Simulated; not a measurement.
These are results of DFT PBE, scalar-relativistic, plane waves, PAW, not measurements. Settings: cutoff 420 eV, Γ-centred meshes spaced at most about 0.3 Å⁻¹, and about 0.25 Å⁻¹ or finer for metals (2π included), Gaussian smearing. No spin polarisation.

Each guess is relaxed in cell and atoms at zero pressure, on a coarse mesh first where it starts far from rest and then on a converged one. The steps can't lower the symmetry of the start, but it can rise. Energies are static (0 K, no zero-point motion).

Two unrelaxed guesses for Si3B:

Guess 1.

```
Si B
1.0
     4.49415    0.00000    0.00000
     0.00000    4.49415    0.00000
     0.00000    0.00000    4.49415
Si B
6 2
Cartesian
  1.1235 0.0000 2.2471
  2.2471 3.3706 0.0000
  3.3706 0.0000 2.2471
  2.2471 1.1235 0.0000
  0.0000 2.2471 3.3706
  0.0000 2.2471 1.1235
  0.0000 0.0000 0.0000
  2.2471 2.2471 2.2471
```

Guess 2.

```
Si B
1.0
     4.76945    0.00000    0.00000
     0.00000    4.76945    0.00000
     0.00000    0.00000    4.76945
Si B
6 2
Direct
  0.27327 0.00000 0.00000
  0.72673 0.00000 0.00000
  0.00000 0.27327 0.00000
  0.00000 0.72673 0.00000
  0.00000 0.00000 0.27327
  0.00000 0.00000 0.72673
  0.00000 0.00000 0.00000
  0.50000 0.50000 0.50000
```

**Question.** Do they relax into the same structure? If not, which is lower?

**Answer.** No. Guess 1 ends lower, by 0.88 eV/atom. Guess 1: Pm-3n at 11.3 Å³/atom → Pm-3n (A15 type) at 12.7 Å³/atom; Guess 2: Pm-3m at 13.6 Å³/atom → Pm-3m at 48.4 Å³/atom. Counting Si atoms around B (those within 1.25 times the shortest such distance or 1.15 times the sum of covalent radii; the shortest distance is added where it is long for a bond; a slash parts the counts of unlike sites), the end of guess 1 has B 12 from 2.6 Å and the end of guess 2 has B 6/24 from 5.4 Å. The end of guess 1 holds Si–Si chains (shortest 2.33 Å); in the end of guess 2 the shortest Si–Si distance is 2.77 Å, near bonding range too. End of guess 1. Conventional cell: a = 4.662 Å. Si is surrounded by 2 Si at 2.33 Å, 4 B at 2.61 Å and 8 Si at 2.85 Å; B has 12 Si at 2.61 Å. End of guess 2. Conventional cell: a = 7.289 Å. Si is surrounded by 1 B at 1.96 Å, 4 Si at 2.77 Å, 1 Si at 3.37 Å, 1 Si at 3.92 Å and 5 B at 5.33–5.42 Å; B on its first site has 6 Si at 1.96 Å; around B on its second site lie 24 Si at 5.42 Å (long contacts).

Ends held by symmetry can be saddle points. Neither end is the lowest form computed: that has Si and B ordered on diamond sites, space group Pmmn (No. 59) and lies 0.90 eV/atom below the better end. Even the lowest of the cells shown lies +1.06 eV/atom against the elements. Weakly bound directions are ill-defined at this level, which has no dispersion term (Pm-3m), and this can change margins and order among such cells. Some candidate types were left out of the draw beforehand, so a known form may be missing.
